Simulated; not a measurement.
**ZrSiO4, a known structure type with other elements, at an estimated volume**

```
Zr O Si
1.0
     0.00000    4.83273    0.00000
     4.83273    0.00000    0.00000
     2.41637    2.41637   -5.23894
Zr O Si
2 8 2
Direct
  0.50000 0.50000 0.00000
  0.25000 0.75000 0.50000
  0.25480 0.34860 0.83560
  0.09860 0.15960 0.33560
  0.90960 0.81580 0.83560
  0.56580 0.50480 0.33560
  0.49520 0.90140 0.66440
  0.65140 0.09040 0.16440
  0.84040 0.43420 0.66440
  0.18420 0.74520 0.16440
  0.00000 0.00000 0.00000
  0.75000 0.25000 0.50000
```

Single point with r2SCAN, no spin polarisation. Cutoff 500 eV, PAW datasets, 6×6×6 Γ-centred k mesh, gaussian filling (width 0.1927 eV).

(1) What is the character of the valence top and the conduction bottom?

(2) What is the band gap?

(3) Where is the largest force?

(4) What does the stress say?

(5) Which element gives electrons and which takes them?

Origin: a known structure type with other elements, at an estimated volume, so it need not be a known compound. Caveats: atoms or cell far from equilibrium; wide smearing.

Results:

(1) Within 0.7 eV of the edges, the states project mainly on O p (96 %) below the gap and on Zr d (81 %) above it.

(2) The gap is 4.97 eV, indirect (the least direct gap found is 5.05 eV).

(3) The largest is on O3 (and as large on other atoms): 2.97 eV/Å, components (-2.20, -1.44, -1.38). It makes 2° with the line to a nearest neighbour, Si11 at 1.76 Å, pointing towards it.

(4) The pressure is -12.3 GPa (compression positive), so with the atoms held at these fractions the cell would first shrink; the forces are large, so a full relaxation may end otherwise. The principal stresses -15.1, -15.1, -6.9 GPa differ, so its shape would change too.

(5) Bader charges in e: Zr +2.75, Si +3.22, O -1.49. In the mean Si gives up most and O takes most.

The run behind this (12 atoms in its input) took 2.6 min of wall time on one thread (processor not recorded). The program was a development build.
